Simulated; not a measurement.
# VO2: the cost of one run

Program: an electronic-structure code. Level of theory: DFT, PBE, plane-wave PAW, default files, scalar-relativistic, frozen cores, as far as a step names no other. These are calculated values, not measurements.

## Step 1: The starting structure

The structure is monoclinic, space group C2/m (No. 12). The conventional cell has a = 12.030 Å, b = 3.693 Å, c = 6.420 Å, α = 90.00°, β = 106.10°, γ = 90.00°. Around V (site symmetry m) lie 6 O at 1.66 to 2.18 Å. V (site symmetry m) is surrounded by 6 O at 1.83 to 2.15 Å. Around O (site symmetry m) lie 3 V at 1.92 to 1.97 Å. Around O (site symmetry m) lie 2 V at 1.66 to 1.91 Å. O (site symmetry m) has 3 V at 1.83 to 1.96 Å as nearest neighbours. O (site symmetry m) has 4 V at 1.97 to 2.18 Å as nearest neighbours.

As a file:

```
CELL_PARAMETERS angstrom
6.01500 -1.84650 0.00000
6.01500 1.84650 0.00000
-1.78036 0.00000 6.16820
ATOMIC_POSITIONS crystal
V 0.80500 0.80500 0.72500
V 0.19500 0.19500 0.27500
V 0.90200 0.90200 0.30000
V 0.09800 0.09800 0.70000
O 0.64200 0.64200 0.72900
O 0.35800 0.35800 0.27100
O 0.86300 0.86300 0.99100
O 0.13700 0.13700 0.00900
O 0.93400 0.93400 0.59500
O 0.06600 0.06600 0.40500
O 0.73800 0.73800 0.37300
O 0.26200 0.26200 0.62700
```

The earlier run gave: no gap over 0.1 eV on the mesh, largest force 3.109 eV/Å, pressure 4.1 GPa, net moment 4.00 μB.

The printed gradients, by site:

| site | atoms | first shell | V_zz (10²¹ V/m²) | η | C_Q (MHz) | m (μB) | B_c (T) |
| --- | --- | --- | --- | --- | --- | --- | --- |
| V1 | 1, 2 | 5 O at 1.66–1.97 Å; also 1 O at 2.18 Å | -3.51 | 0.43 | 4.41 (⁵¹V) | 0.62 | -5.1 |
| V3 | 3, 4 | 6 O at 1.83–2.15 Å | -5.62 | 0.67 | 7.06 (⁵¹V) | 0.92 | -5.7 |
| O5 | 5, 6 | 3 V at 1.92–1.97 Å | -4.81 | 0.49 | 2.98 (¹⁷O) | -0.04 | -0.4 |
| O7 | 7, 8 | 2 V at 1.66–1.91 Å, angle 170° | 0.72 | 0.44 | -0.443 (¹⁷O) | -0.07 | -1.2 |
| O9 | 9, 10 | 3 V at 1.83–1.96 Å | 1.41 | 0.48 | -0.871 (¹⁷O) | -0.06 | -1.3 |
| O11 | 11, 12 | 4 V at 1.97–2.18 Å | 3.02 | 0.66 | -1.87 (¹⁷O) | -0.02 | -0.3 |

C_Q = eQV_zz/h, which is 24.18 MHz for Q = 1 b and V_zz = 10²¹ V/m²; η = (V_xx − V_yy)/V_zz. Nuclear quadrupole moments: year-2017 set (Pyykkö).

B_c = (2μ₀/3) μB (ρ↑ − ρ↓) at the nucleus, 7.77 T per e/Å³, positive along the run's up direction; orbital and dipolar fields are not in it. One atom of each site is listed; partners with reversed moments have reversed fields.

## Step 2: Z stretched by +2 %, ions relaxed

input.yaml reads:

```yaml
crystal:
  lattice:
    - [6.015, -1.8465, 0.0]
    - [6.015, 1.8465, 0.0]
    - [-1.7803600742, 0.0, 6.2915662131]
  atoms:
    - { symbol: V, position: [0.8039411145, 0.8039411145, 0.7220041153], spin: 1.0 }
    - { symbol: V, position: [0.1960588855, 0.1960588855, 0.2779958847], spin: 1.0 }
    - { symbol: V, position: [0.900539081, 0.900539081, 0.2973193529], spin: 1.0 }
    - { symbol: V, position: [0.099460919, 0.099460919, 0.7026806471], spin: 1.0 }
    - { symbol: O, position: [0.6349626458, 0.6349626458, 0.7046689689] }
    - { symbol: O, position: [0.3650373542, 0.3650373542, 0.2953310311] }
    - { symbol: O, position: [0.8627947959, 0.8627947959, 0.9933525007] }
    - { symbol: O, position: [0.1372052041, 0.1372052041, 0.0066474993] }
    - { symbol: O, position: [0.9407217091, 0.9407217091, 0.6319640935] }
    - { symbol: O, position: [0.0592782909, 0.0592782909, 0.3680359065] }
    - { symbol: O, position: [0.7334699273, 0.7334699273, 0.342101563] }
    - { symbol: O, position: [0.2665300727, 0.2665300727, 0.657898437] }
magnetization:
  spin_polarized: true
kpoints:
  mp_grid: { grid: [10, 10, 6] }
scf:
  occupations: { method: fermi_dirac, width: 0.05 }
hamiltonian:
  xc: pbe
  pseudopotentials: { kind: paw, frozen_core: stored }
output:
  forces: true
  stress: true
  populations: true
  efg: { quadrupole_moments_barn: { V: -0.052, O: -0.02558 } }
relax:
  f_tol: 0.02
  max_steps: 60
```

Command:

```sh
dft run input.yaml --threads 4 --pin off --max-ram 8192MiB --backend cpu --events-out ev --progress --plain --runs-dir out
```

What time and memory should one allow on 4 threads of Intel Xeon 6975P-C (Granite Rapids), shared host?

About 4.5 min, with a peak of 2.7 GiB.
